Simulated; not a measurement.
**Forms of Be3ZnSe4: one energy to predict**

The calculation used an electronic-structure code, DFT PBE, scalar-relativistic, plane waves, PAW. All cells share a 420 eV cutoff and Γ-centred k meshes spaced about 0.3 Å⁻¹ or finer (0.25 for metals, 2π included). No spin polarisation.

All energies are static (0 K, no zero-point motion). Rows are sorted by volume; energies count from the lowest form computed. Coordination counts Se atoms around Be and Zn (those within 1.25 times the shortest such distance or 1.15 times the sum of covalent radii).

```tsv
row	form	source	atoms	coordination	V (Å³/atom)	gap on mesh (eV)	ΔE (meV/atom)
1	Pmn2_1	invented	16	Be 4, Zn 4	18.8	2.86	0
2	I-42m	invented	8	Be 4, Zn 4	18.8	2.74	0
3	P-4m2	invented	8	Be 4, Zn 4	18.8	2.60	6
4	P-43m	invented	8	Be 4, Zn 4	18.8	2.75	11
5	Amm2	invented	8	Be 4, Zn 4	18.9	2.47	?
```

The cell of row 5:

Space group Amm2 (No. 38). a = 3.755 Å, b = 7.528 Å, c = 10.676 Å, α = 90.00°, β = 90.00°, γ = 90.00°
```json
{"atom": "Be", "site": "4d", "symmetry": "m..", "x": "0.0000", "y": "0.2507", "z": "0.1252"}
{"atom": "Be", "site": "2b", "symmetry": "mm2", "x": "0.5000", "y": "0.5000", "z": "0.3747"}
{"atom": "Zn", "site": "2b", "symmetry": "mm2", "x": "0.5000", "y": "0.5000", "z": "0.8734"}
{"atom": "Se", "site": "2a", "symmetry": "mm2", "x": "0.0000", "y": "0.5000", "z": "0.5001"}
{"atom": "Se", "site": "4e", "symmetry": "m..", "x": "0.5000", "y": "0.7370", "z": "0.2436"}
{"atom": "Se", "site": "2a", "symmetry": "mm2", "x": "0.0000", "y": "0.5000", "z": "0.0141"}
```

Problem. How far above the lowest form does the open row lie?

Solution. 17 meV/atom, which puts it above row 4, the highest in the table. Counting Se atoms around Be and Zn, row 5 and the lowest form (row 2) both have Be 4, Zn 4.

An observed structure of this formula, if there is one, may be missing.

Kohn–Sham gaps at this level usually fall short of measured ones. Cells relaxed within their symmetry can be saddle points. Some candidate types were left out of the draw beforehand, so a known form may be missing.

Cost: 10 of the runs behind this (PBE cell relaxation; inputs of 8 to 16 atoms) took 6.8 s to 2 min of wall time each (median 18 s), on 1 to 4 threads of Intel Xeon 6975P-C (Granite Rapids) or Intel Xeon at 2.3 GHz. Launch command of the longest: `dft run input.yaml --threads 4 --pin off --max-ram 9216MiB --backend cpu --events-out ev --progress --plain --runs-dir out`. The hosts were shared with other jobs. The program was a development build.
